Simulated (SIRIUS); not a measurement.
# SnGe: equation of state with PBE

Crystal: SnGe.

```
Sn Ge
1.0
     0.00000    2.90110    2.90110
     2.90110    0.00000    2.90110
     2.90110    2.90110    0.00000
Sn Ge
1 1
Direct
  0.50000 0.50000 0.50000
  0.00000 0.00000 0.00000
```

The cell was built by a generator and needn't be a form met in nature.

* Program: SIRIUS 7.10.0
* Task: equation of state
* Functional: PBE
* Potentials or basis: PseudoDojo 0.4.1 PBE standard (scalar relativistic)
* Cutoff: 1078 eV
* Density cutoff: 4311 eV
* k mesh: 8 × 8 × 8
* Occupations: fermi-dirac, width 0.05 eV
* Spin: no spin polarisation

The equilibrium volume is 24.44 Å³/atom. The bulk modulus is 57 GPa and the pressure derivative of the bulk modulus is 4.9.

Energy against volume, from the lowest point:
```csv
volume (Å³/atom),energy (meV/atom)
22.952,18.44
23.440,8.01
23.928,2.03
24.417,0.00
24.905,1.49
25.393,6.10
25.882,13.48
```

All runs of the series together: 10 min on 1 thread of Arm Neoverse N1 (shared host).
